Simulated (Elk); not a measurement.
Band table of a virtual crystal with nuclear charges 79.46

```
cell (Å)
  0.0000 2.1719 2.1719
  2.1719 0.0000 2.1719
  2.1719 2.1719 0.0000
atom  nuclear charge  fractional position
  1  79.46  0.0000 0.0000 0.0000
```

This is a prototype cell at a chosen volume, and whether it is the ground state is a separate question.

Computed with Elk 11.2.3 (with local patches); functional PBEsol, scalar-relativistic. Settings: a Γ-centred 15×15×15 k mesh, Fermi–Dirac smearing of 0.082 eV, R·Kmax = 7.5, lmax = 8, sphere radii Z=79.46 2.60 bohr, no spin polarisation. Methods: all-electron APW+lo with Dirac cores.

This run: fcc structure.

Fractional nuclear charges stand for the mean of neighbouring elements (virtual-crystal approximation).

Spin–orbit coupling is left out of the bands (the Dirac cores keep it), which matters for the heavy atoms. Elk's basis wasn't converged run by run.

Path points, in fractions of the reciprocal vectors: Γ (0.000, 0.000, 0.000), X (0.500, 0.000, 0.500), U (0.625, 0.250, 0.625), K (0.375, 0.375, 0.750), L (0.500, 0.500, 0.500), W (0.500, 0.250, 0.750). The distance column jumps between branches of the path. Levels in eV from the Fermi level; bands 4 to 11, counted from the lowest band of the run. The gap is zero.

```
# k(1/Å) point b4 b5 b6 b7 b8 b9 b10 b11
0.000 Γ -9.25 -5.50 -5.50 -5.50 -4.49 -4.49 14.54 17.13
0.207 - -9.05 -5.58 -5.43 -5.43 -4.57 -4.45 14.64 16.28
0.413 - -8.47 -5.79 -5.21 -5.21 -4.78 -4.35 14.90 15.00
0.620 - -7.63 -6.08 -4.95 -4.86 -4.86 -4.20 13.13 13.13
0.827 - -6.94 -6.37 -4.59 -4.41 -4.41 -4.04 11.30 11.30
1.033 - -6.84 -6.63 -3.96 -3.96 -3.88 -3.22 7.88 9.77
1.240 - -6.97 -6.80 -3.76 -3.61 -3.61 -1.24 4.78 8.74
1.446 X -7.03 -6.87 -3.73 -3.48 -3.48 0.34 2.84 8.37
1.617 - -6.96 -6.79 -3.79 -3.71 -3.51 0.72 2.76 7.59
1.787 - -6.81 -6.54 -4.22 -3.99 -3.60 1.66 2.48 6.15
1.958 U -6.63 -6.16 -4.76 -4.25 -3.76 1.79 2.91 5.04
2.844 K -6.63 -6.16 -4.76 -4.25 -3.76 1.79 2.91 5.04
3.035 - -6.40 -5.74 -5.26 -4.54 -3.99 0.41 4.55 4.76
3.227 - -6.25 -5.63 -5.51 -4.76 -4.28 -1.16 5.38 6.34
3.419 - -6.39 -5.81 -5.43 -4.86 -4.58 -2.50 6.73 8.26
3.611 - -7.01 -5.84 -5.31 -4.87 -4.86 -3.49 8.66 10.25
3.803 - -7.84 -5.77 -5.24 -5.13 -4.78 -4.11 10.95 12.23
3.994 - -8.58 -5.66 -5.33 -5.30 -4.64 -4.41 13.38 13.93
4.186 - -9.08 -5.55 -5.46 -5.44 -4.53 -4.48 14.57 15.74
4.378 Γ -9.25 -5.50 -5.50 -5.50 -4.49 -4.49 14.54 17.13
4.587 - -9.04 -5.54 -5.45 -5.45 -4.51 -4.51 14.47 15.51
4.795 - -8.48 -5.61 -5.33 -5.33 -4.51 -4.51 11.91 15.23
5.004 - -7.75 -5.44 -5.30 -5.30 -4.37 -4.37 8.64 15.06
5.213 - -7.32 -5.38 -5.38 -4.53 -4.06 -4.06 5.44 14.45
5.422 - -7.24 -5.47 -5.47 -3.80 -3.80 -2.85 2.50 13.93
5.631 L -7.25 -5.49 -5.49 -3.67 -3.67 -1.30 0.55 13.74
5.801 - -7.15 -5.55 -5.43 -3.97 -3.68 -0.88 0.56 13.55
5.972 - -6.87 -5.69 -5.22 -4.52 -3.73 0.04 0.61 11.76
6.142 - -6.50 -5.87 -5.02 -4.90 -3.77 0.76 1.19 9.48
6.312 - -6.12 -6.05 -5.40 -4.60 -3.73 1.12 2.45 7.30
6.483 - -6.19 -5.83 -5.63 -4.52 -3.57 1.76 3.70 5.41
6.653 W -6.24 -5.71 -5.71 -4.53 -3.47 2.32 4.41 4.41
6.834 - -6.40 -6.21 -5.09 -4.36 -3.47 2.39 3.03 5.79
7.015 - -6.70 -6.57 -4.41 -4.04 -3.47 1.76 2.57 7.05
7.196 - -6.94 -6.79 -3.80 -3.77 -3.47 0.76 2.76 8.00
7.377 X -7.03 -6.87 -3.73 -3.48 -3.48 0.34 2.84 8.37
```

The Elk run behind this needed 28 s of wall time on one thread of Arm Neoverse N1. The command was `OMP_NUM_THREADS=1 elk`. The host was shared with other jobs, which can slow a run.
